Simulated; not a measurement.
Step by step: HgO, relaxation of cell and atoms

These are results of an electronic-structure code, DFT, PBE, PAW with the program's default frozen-core files, scalar-relativistic, not measurements.

Command: `dft run input.yaml --threads 1 --pin off --max-ram 2048MiB --backend cpu --events-out ev --progress --plain --runs-dir out` The run took 26 s on 1 thread of Intel(R) Xeon(R) Platinum 8259CL CPU @ 2.50GHz (Skylake/Cascade Lake) (shared host).

```yaml
crystal:
  lattice:
    - [0.0, 2.2322827293, 2.2322827293]
    - [2.2322827293, 0.0, 2.2322827293]
    - [2.2322827293, 2.2322827293, 0.0]
  atoms:
    - { symbol: Hg, position: [0.0, 0.0, 0.0] }
    - { symbol: O, position: [0.5, 0.5, 0.5] }
kpoints:
  mp_grid: { grid: [13, 13, 13] }
scf:
  occupations: { method: fermi_dirac, width: 0.05 }
hamiltonian:
  xc: pbe
  pseudopotentials: { kind: paw }
output:
  forces: true
  stress: true
relax:
  f_tol: 0.005
  max_steps: 80
  cell: {}
```

Spin–orbit coupling is left out, though it moves levels of the heavy atoms by tenths of an eV or more.

The cell is built from the rocksalt type as a first guess.

The cutoff is 420 eV; energies and pressures of the walk include the program's estimate of the Pulay term.

Each frame lists the cell vectors (Å), then Cartesian positions (Å); symmetry keeps all forces zero. Free energies count from the first step, -14377.4480 eV.

The walk took 11 evaluations in all; steps that aren't listed are left out.

Step 1: E = 0.0 meV, P = 68.89 GPa

```
cell 0.0000 2.2323 2.2323 2.2323 0.0000 2.2323 2.2323 2.2323 0.0000
Hg    0.0000    0.0000    0.0000
O     2.2323    2.2323    2.2323
```

Step 2: E = -917.2 meV, P = 23.46 GPa

```
cell 0.0000 2.3411 2.3411 2.3411 0.0000 2.3411 2.3411 2.3411 0.0000
Hg    0.0000    0.0000    0.0000
O     2.3411    2.3411    2.3411
```

Step 3:

```
cell 0.0000 2.4063 2.4063 2.4063 0.0000 2.4063 2.4063 2.4063 0.0000
Hg    0.0000    0.0000    0.0000
O     2.4063    2.4063    2.4063
```

Step 4: E = -1127.0 meV, P = 0.90 GPa

```
cell 0.0000 2.4330 2.4330 2.4330 0.0000 2.4330 2.4330 2.4330 0.0000
Hg    0.0000    0.0000    0.0000
O     2.4330    2.4330    2.4330
```

Step 5: E = -1127.0 meV, P = 0.00 GPa

```
cell 0.0000 2.4376 2.4376 2.4376 0.0000 2.4376 2.4376 2.4376 0.0000
Hg    0.0000    0.0000    0.0000
O     2.4376    2.4376    2.4376
```

Step 6: E = -1206.2 meV, P = 3.46 GPa (the cell of the step before, solved again on a basis chosen afresh, hence the jump)

Step 7: E = -1212.6 meV, P = 0.72 GPa

```
cell 0.0000 2.4557 2.4557 2.4557 0.0000 2.4557 2.4557 2.4557 0.0000
Hg    0.0000    0.0000    0.0000
O     2.4557    2.4557    2.4557
```

Q: Give the energy, pressure of step 3.

A: E = -1108.6 meV, P = 6.45 GPa
```
Hg    0.0000    0.0000    0.0000
O     2.4063    2.4063    2.4063
```

Q: How does the relaxation end?

A: It converges, with a = 4.922 Å, b = 4.922 Å, c = 4.922 Å, α = 90.00°, β = 90.00°, γ = 90.00° (conventional cell, space group Fm-3m). The last solve (on a basis chosen afresh for the final cell, so its energy is not quite comparable) gives E = -1215.0 meV, P = 0.00 GPa:
```
cell 0.0000 2.4609 2.4609 2.4609 0.0000 2.4609 2.4609 2.4609 0.0000
Hg    0.0000    0.0000    0.0000
O     2.4609    2.4609    2.4609
```
